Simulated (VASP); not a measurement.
# MgSe in VASP: further runs, part 2 of 3

VASP 6.6.1.

## Step 3: Work function, HSE06

Contents of POSCAR:

```
MgSe                                    
1.0
    3.8921703300      0.0000000000      0.0000000000
    0.0000000000      3.8921703300      0.0000000000
    0.0000000000      0.0000000000     27.7609000000
  Mg              Se            
     6     6
Direct
     0.0000000000000000    0.0000000000000000    0.2581149551328563
     0.5000000000000000    0.5000000000000000    0.3475383511317506
     0.0000000000000000    1.0000000000000000    0.4522640185675947
     0.5000000000000000    0.5000000000000000    0.5477359814324055
     0.0000000000000000    0.0000000000000000    0.6524616488682494
     0.5000000000000000    0.5000000000000000    0.7418850448671438
     0.5000000000000000    0.5000000000000000    0.2482557398124516
     0.0000000000000000    0.0000000000000000    0.3527466435455284
     0.5000000000000000    0.5000000000000000    0.4494135091769804
     1.0000000000000000    0.0000000000000000    0.5505864908230197
     0.5000000000000000    0.5000000000000000    0.6472533564544715
     0.0000000000000000    0.0000000000000000    0.7517442601875484
```

Contents of INCAR.step1:

```
SYSTEM = MgSe
PREC     = Accurate       ! precision mode
ENCUT    = 520            ! plane-wave cutoff, eV
EDIFF    = 1E-5           ! SCF threshold, eV
ISMEAR   = 0              ! smearing method
SIGMA    = 0.03           ! smearing width, eV
LREAL    = .False.        ! projectors in reciprocal space
LASPH    = .True.         ! aspherical terms in the spheres
NELM     = 100            ! most SCF steps
ALGO     = Normal         ! electronic algorithm
ISIF     = 2              ! what is computed and relaxed
LWAVE    = .True.         ! write WAVECAR
LDIPOL   = .True.       
IDIPOL   = 3            
DIPOL    = 0.5 0.5 0.500
GGA      = PE             ! functional
KPAR     = 8
```

Contents of INCAR.step2:

```
SYSTEM = MgSe
PREC     = Accurate       ! precision mode
ENCUT    = 520            ! plane-wave cutoff, eV
EDIFF    = 1E-7           ! SCF threshold, eV
ISMEAR   = 0              ! smearing method
SIGMA    = 0.03           ! smearing width, eV
LREAL    = .False.        ! projectors in reciprocal space
LASPH    = .True.         ! aspherical terms in the spheres
NELM     = 100            ! most SCF steps
ALGO     = Normal         ! electronic algorithm
ISIF     = 2              ! what is computed and relaxed
LWAVE    = .False.        ! write WAVECAR
LCHARG   = .True.         ! write CHGCAR
LDIPOL   = .True.       
IDIPOL   = 3            
DIPOL    = 0.5 0.5 0.500
GGA      = PE             ! functional
LHFCALC  = .True.         ! exact exchange
HFSCREEN = 0.2            ! screening, 1/A
PRECFOCK = Fast         
LVHAR    = .True.       
LVACPOTAV= .True.       
ISTART   = 1            
KPAR     = 8
```

Contents of KPOINTS:

```
regular mesh
0
Gamma
  5 5 1
  0 0 0
```

Potentials or basis: VASP PAW PBE potentials, release 64 (Mg, Se).

Run with:

```
> cat potpaw_PBE.64/Mg/POTCAR potpaw_PBE.64/Se/POTCAR > POTCAR
> cp INCAR.step1 INCAR
> mpirun -np 8 vasp_std > vasp.out
> cp INCAR.step2 INCAR
> mpirun -np 8 vasp_std > vasp.out
```

OUTCAR:

```text
SYSTEM = MgSe
   PREC = Accurate
   ENCUT = 520
   EDIFF = 1E-7
   ISMEAR = 0
   LREAL = .False.
   LASPH = .True.
   NELM = 100
   ISIF = 2
   GGA = PE
   LHFCALC = .True.
   HFSCREEN = 0.2
   PRECFOCK = Fast
   ISTART = 1

 ion  position               nearest neighbor table
   1  0.000  0.000  0.258-   8 2.63   7 2.77   7 2.77   7 2.77   7 2.77
   2  0.500  0.500  0.348-   8 2.76   8 2.76   8 2.76   8 2.76   7 2.76   9 2.83
   3  0.000  0.000  0.452-  10 2.73   9 2.75   9 2.75   9 2.75   9 2.75   8 2.76
[... 434 lines left out ...]
  energy-cutoff  :      520.00
  volume of cell :      420.55
      direct lattice vectors                 reciprocal lattice vectors
     3.892170330  0.000000000  0.000000000     0.256926063  0.000000000  0.000000000
     0.000000000  3.892170330  0.000000000     0.000000000  0.256926063  0.000000000
     0.000000000  0.000000000 27.760900000     0.000000000  0.000000000  0.036021887

 POSITION                                       TOTAL-FORCE (eV/Angst)
 -----------------------------------------------------------------------------------
      0.00000      0.00000      7.16550        -0.000000      0.000000      0.056152
      1.94609      1.94609      9.64798         0.000000      0.000000     -0.000994
      0.00000      0.00000     12.55526         0.000000      0.000000     -0.006820
      1.94609      1.94609     15.20564         0.000000      0.000000      0.006820
      0.00000      0.00000     18.11292         0.000000      0.000000      0.000994
      1.94609      1.94609     20.59540         0.000000      0.000000     -0.056152
      1.94609      1.94609      6.89180         0.000000     -0.000000      0.138134
      0.00000      0.00000      9.79256         0.000000      0.000000     -0.039439
      1.94609      1.94609     12.47612        -0.000000     -0.000000      0.031324
      0.00000      0.00000     15.28478         0.000000      0.000000     -0.031324
      1.94609      1.94609     17.96834         0.000000     -0.000000      0.039439
      0.00000      0.00000     20.86910        -0.000000      0.000000     -0.138134
 -----------------------------------------------------------------------------------
    total drift:                               -0.000000      0.000000      0.000037

  FREE ENERGIE OF THE ION-ELECTRON SYSTEM (eV)
  ---------------------------------------------------
  free  energy   TOTEN  =       -51.9780615931 eV

  energy  without entropy=      -51.9780615931  energy(sigma->0) =      -51.97806159

 vacuum level on the upper side and lower side of the slab         4.869         4.869
```

OSZICAR.step1:

```text
N       E                     dE             d eps       ncg     rms          rms(c)
DAV:   1     0.291273478897E+03    0.29127E+03   -0.16866E+04   372   0.120E+03
DAV:   2    -0.363417840321E+01   -0.29491E+03   -0.28584E+03   517   0.190E+02
DAV:   3    -0.450159930148E+02   -0.41382E+02   -0.41083E+02   480   0.769E+01
DAV:   4    -0.464636098697E+02   -0.14476E+01   -0.14450E+01   442   0.170E+01
DAV:   5    -0.465047901223E+02   -0.41180E-01   -0.41170E-01   474   0.280E+00    0.736E+00
DAV:   6    -0.446424570152E+02    0.18623E+01   -0.31653E+00   456   0.570E+00    0.465E+00
DAV:   7    -0.443163547199E+02    0.32610E+00   -0.15579E+00   449   0.416E+00    0.202E+00
DAV:   8    -0.443130033852E+02    0.33513E-02   -0.93703E-02   442   0.127E+00    0.261E-01
DAV:   9    -0.443132658268E+02   -0.26244E-03   -0.60335E-03   435   0.367E-01    0.194E-01
DAV:  10    -0.443134282309E+02   -0.16240E-03   -0.16646E-03   481   0.177E-01    0.887E-02
DAV:  11    -0.443135561146E+02   -0.12788E-03   -0.11555E-03   444   0.127E-01    0.632E-02
DAV:  12    -0.443134464054E+02    0.10971E-03   -0.23772E-04   474   0.675E-02    0.471E-02
DAV:  13    -0.443134470733E+02   -0.66792E-06   -0.16010E-04   464   0.491E-02    0.159E-02
DAV:  14    -0.443134488915E+02   -0.18182E-05   -0.15610E-05   309   0.192E-02
   1 F= -.44313449E+02 E0= -.44313449E+02  d E =-.882966E-16
```

Run time: 6.3 min. Hardware: 8 MPI ranks of Intel Xeon Platinum 8488C (Sapphire Rapids), shared host; peak memory 0.65 GiB.

What came out:

| Quantity | Value |
| --- | --- |
| Free energy | -51.9781 eV |
| Largest force | 0.138 eV/Å |
| Band gap on the k mesh | 2.91 eV, direct |
| Ionisation potential of the upper face | 5.87 eV |

Forces on the atoms (eV/Å):
```
Mg   0.000  0.000  0.056
Mg   0.000  0.000 -0.001
Mg   0.000  0.000 -0.007
Mg   0.000  0.000  0.007
Mg   0.000  0.000  0.001
Mg   0.000  0.000 -0.056
Se   0.000  0.000  0.138
Se   0.000  0.000 -0.039
Se   0.000  0.000  0.031
Se   0.000  0.000 -0.031
Se   0.000  0.000  0.039
Se   0.000  0.000 -0.138
```

Caveat: the PAW data sets were made with another functional, which shifts forces and pressure a little.

## Step 4: Work function, PBE

Contents of INCAR:

```
SYSTEM = MgSe
PREC     = Accurate       ! precision mode
ENCUT    = 520            ! plane-wave cutoff, eV
EDIFF    = 1E-7           ! SCF threshold, eV
ISMEAR   = 0              ! smearing method
SIGMA    = 0.03           ! smearing width, eV
LREAL    = .False.        ! projectors in reciprocal space
LASPH    = .True.         ! aspherical terms in the spheres
NELM     = 100            ! most SCF steps
ALGO     = Normal         ! electronic algorithm
ISIF     = 2              ! what is computed and relaxed
LWAVE    = .False.        ! write WAVECAR
LCHARG   = .True.         ! write CHGCAR
LDIPOL   = .True.       
IDIPOL   = 3            
DIPOL    = 0.5 0.5 0.500
GGA      = PE             ! functional
LVHAR    = .True.       
LVACPOTAV= .True.       
KPAR     = 8
```

Contents of KPOINTS:

```
regular mesh
0
Gamma
  11 11 1
  0 0 0
```

POSCAR is that of step 3.

Potentials or basis: VASP PAW PBE potentials, release 64 (Mg, Se).

Run with:

```
> cat potpaw_PBE.64/Mg/POTCAR potpaw_PBE.64/Se/POTCAR > POTCAR
> mpirun -np 8 vasp_std > vasp.out
```

OUTCAR:

```text
SYSTEM = MgSe
   PREC = Accurate
   ENCUT = 520
   EDIFF = 1E-7
   ISMEAR = 0
   LREAL = .False.
   LASPH = .True.
   NELM = 100
   ISIF = 2
   GGA = PE

 ion  position               nearest neighbor table
   1  0.000  0.000  0.258-   8 2.63   7 2.77   7 2.77   7 2.77   7 2.77
   2  0.500  0.500  0.348-   8 2.76   8 2.76   8 2.76   8 2.76   7 2.76   9 2.83
   3  0.000  0.000  0.452-  10 2.73   9 2.75   9 2.75   9 2.75   9 2.75   8 2.76
   4  0.500  0.500  0.548-   9 2.73  10 2.75  10 2.75  10 2.75  10 2.75  11 2.76
   5  0.000  0.000  0.652-  11 2.76  11 2.76  11 2.76  11 2.76  12 2.76  10 2.83
   6  0.500  0.500  0.742-  11 2.63  12 2.77  12 2.77  12 2.77  12 2.77
   7  0.500  0.500  0.248-   2 2.76   1 2.77   1 2.77   1 2.77   1 2.77
   8  0.000  0.000  0.353-   1 2.63   2 2.76   2 2.76   2 2.76   2 2.76   3 2.76
   9  0.500  0.500  0.449-   4 2.73   3 2.75   3 2.75   3 2.75   3 2.75   2 2.83
  10  0.000  0.000  0.551-   3 2.73   4 2.75   4 2.75   4 2.75   4 2.75   5 2.83
  11  0.500  0.500  0.647-   6 2.63   5 2.76   5 2.76   5 2.76   5 2.76   4 2.76
  12  0.000  0.000  0.752-   5 2.76   6 2.77   6 2.77   6 2.77   6 2.77

  LATTYP: Found a simple tetragonal cell.
[... 929 lines left out ...]

  FORCE on cell =-STRESS in cart. coord.  units (eV):
  Direction    XX          YY          ZZ          XY          YZ          ZX
  --------------------------------------------------------------------------------------
  -------------------------------------------------------------------------------------
  Total       -2.5979620     -2.5979620     -0.0096142      0.0000000     -0.0000000      0.0000000
  in kB       -9.8975148     -9.8975148     -0.0366273      0.0000000     -0.0000000      0.0000000
  external PRESSURE =      -6.6105523 kB  Pullay stress =       0.0000000 kB

 VOLUME and BASIS-vectors are now :
 -----------------------------------------------------------------------------
  energy-cutoff  :      520.00
  volume of cell :      420.55
      direct lattice vectors                 reciprocal lattice vectors
     3.892170330  0.000000000  0.000000000     0.256926063  0.000000000  0.000000000
     0.000000000  3.892170330  0.000000000     0.000000000  0.256926063  0.000000000
     0.000000000  0.000000000 27.760900000     0.000000000  0.000000000  0.036021887

 POSITION                                       TOTAL-FORCE (eV/Angst)
 -----------------------------------------------------------------------------------
      0.00000      0.00000      7.16550         0.000000     -0.000000     -0.002616
      1.94609      1.94609      9.64798        -0.000000     -0.000000     -0.000187
      0.00000      0.00000     12.55526         0.000000     -0.000000     -0.005541
      1.94609      1.94609     15.20564        -0.000000      0.000000      0.005541
      0.00000      0.00000     18.11292        -0.000000      0.000000      0.000187
      1.94609      1.94609     20.59540        -0.000000     -0.000000      0.002616
      1.94609      1.94609      6.89180        -0.000000     -0.000000     -0.001391
      0.00000      0.00000      9.79256        -0.000000     -0.000000      0.007658
      1.94609      1.94609     12.47612        -0.000000      0.000000      0.004594
      0.00000      0.00000     15.28478        -0.000000     -0.000000     -0.004594
      1.94609      1.94609     17.96834         0.000000      0.000000     -0.007658
      0.00000      0.00000     20.86910         0.000000      0.000000      0.001391
 -----------------------------------------------------------------------------------
    total drift:                                0.000000      0.000000      0.000000

  FREE ENERGIE OF THE ION-ELECTRON SYSTEM (eV)
  ---------------------------------------------------
  free  energy   TOTEN  =       -44.3557938104 eV

  energy  without entropy=      -44.3557938104  energy(sigma->0) =      -44.35579381

 vacuum level on the upper side and lower side of the slab         4.898         4.898
```

OSZICAR:

```text
N       E                     dE             d eps       ncg     rms          rms(c)
DAV:   1     0.286436441058E+03    0.28644E+03   -0.16642E+04  1302   0.119E+03
DAV:   2    -0.529599472108E+01   -0.29173E+03   -0.28164E+03  1878   0.193E+02
DAV:   3    -0.450860759612E+02   -0.39790E+02   -0.39512E+02  1653   0.754E+01
[... 15 lines left out ...]
DAV:  19    -0.443557604820E+02   -0.38498E-04   -0.20766E-06  1648   0.547E-03    0.373E-03
DAV:  20    -0.443557779360E+02   -0.17454E-04   -0.57949E-07  1361   0.304E-03    0.155E-03
DAV:  21    -0.443557920725E+02   -0.14137E-04   -0.82922E-07  1341   0.268E-03    0.101E-03
DAV:  22    -0.443557929367E+02   -0.86419E-06   -0.34208E-08  1045   0.811E-04    0.420E-04
DAV:  23    -0.443557937187E+02   -0.78195E-06   -0.76850E-08  1001   0.992E-04    0.447E-04
DAV:  24    -0.443557938104E+02   -0.91744E-07   -0.14420E-08   980   0.659E-04
   1 F= -.44355794E+02 E0= -.44355794E+02  d E =-.116383E-14
```

stdout:

```text
POSCAR found type information on POSCAR MgSe
 POSCAR found :  2 types and      12 ions
 scaLAPACK will be used
 -----------------------------------------------------------------------------
[... 34 lines left out ...]
|     Did not find any points to average over, which means that no vacuum     |
|     field-free region was found. Please increase the size of  your cell     |
|     in the dimension of the dipole correction to obtain accurate            |
|     workfunction values.                                                    |
|                                                                             |
 -----------------------------------------------------------------------------
```

It took 86 s on 8 MPI ranks of Intel Xeon Platinum 8488C (Sapphire Rapids), shared host; peak memory 0.57 GiB.

Results:

* Free energy: -44.3558 eV
* Largest force: 0.008 eV/Å
* Band gap on the k mesh: 1.93 eV, indirect (least direct gap 2.03 eV)
* Ionisation potential of the upper face: 5.30 eV

Forces in eV/Å, atoms in the order of the input:
```
Mg   0.000  0.000 -0.003
Mg   0.000  0.000  0.000
Mg   0.000  0.000 -0.006
Mg   0.000  0.000  0.006
Mg   0.000  0.000  0.000
Mg   0.000  0.000  0.003
Se   0.000  0.000 -0.001
Se   0.000  0.000  0.008
Se   0.000  0.000  0.005
Se   0.000  0.000 -0.005
Se   0.000  0.000 -0.008
Se   0.000  0.000  0.001
```

As with any semilocal functional, this PBE gap is likely too small.

[end of part 2 of 3]
